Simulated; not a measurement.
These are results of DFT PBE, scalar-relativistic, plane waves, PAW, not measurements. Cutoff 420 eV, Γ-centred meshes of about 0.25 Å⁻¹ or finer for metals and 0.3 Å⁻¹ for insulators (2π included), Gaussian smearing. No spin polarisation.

These are static total energies at zero pressure.

Compare these two cells of Ga4As3P, each relaxed at this level.

A.

Space group P-43m (No. 215). a = 5.684 Å, b = 5.684 Å, c = 5.684 Å, α = 90.00°, β = 90.00°, γ = 90.00°
| atom | site | symmetry | x | y | z |
| --- | --- | --- | --- | --- | --- |
| Ga | 4e | .3m | 0.7547 | 0.7547 | 0.2453 |
| P | 1a | -43m | 0.0000 | 0.0000 | 0.0000 |
| As | 3c | -42.m | 0.0000 | 0.5000 | 0.5000 |

B.

Space group Pmn2_1 (No. 31). a = 8.013 Å, b = 6.938 Å, c = 6.602 Å, α = 90.00°, β = 90.00°, γ = 90.00°
```
atom  site  symmetry       x       y       z
  Ga    2a       m.. 0.0000  0.8311  0.3643
  Ga    2a       m.. 0.5000  0.8437  0.3781
  Ga    4b         1  0.7439  0.3301  0.3779
   P    2a       m.. 0.5000  0.1681  0.5003
  As    4b         1  0.2505  0.6681  0.5005
  As    2a       m.. 0.0000  0.1641  0.5005
```

Task: Which form is favoured at zero pressure, and by what margin per atom?

Result: A is lower, by 8 meV/atom. A has P and As ordered on zinc blende sites, space group P-43m (No. 215), 23.0 Å³/atom and a gap of 0.48 eV on its mesh; B has P and As ordered on wurtzite sites, space group Pmn2_1 (No. 31), 22.9 Å³/atom and a gap of 0.51 eV. Counting As or P atoms around Ga (for each partner element, those within 1.25 times its shortest distance or 1.15 times the sum of covalent radii, where it is the nearest in units of that sum or under 1.3), A and B both have Ga 4. Both come from trial cells of a structure search.

Kohn–Sham gaps at this level usually fall short of measured ones. With atoms moved at random, A came back. B had no clear such test and can be a saddle point.

Of two of the runs behind this (PBE cell relaxation; inputs of 8 to 16 atoms), the shorter took 61 s of wall time and the longer 2.9 min, on 1 to 4 threads of Intel Xeon Platinum 8259CL (Skylake/Cascade Lake). Launch command of the longer: `dft run input.yaml --threads 4 --pin off --max-ram 10240MiB --backend cpu --events-out ev --progress --plain --runs-dir out`. The hosts were shared with other jobs. The program was a development build.
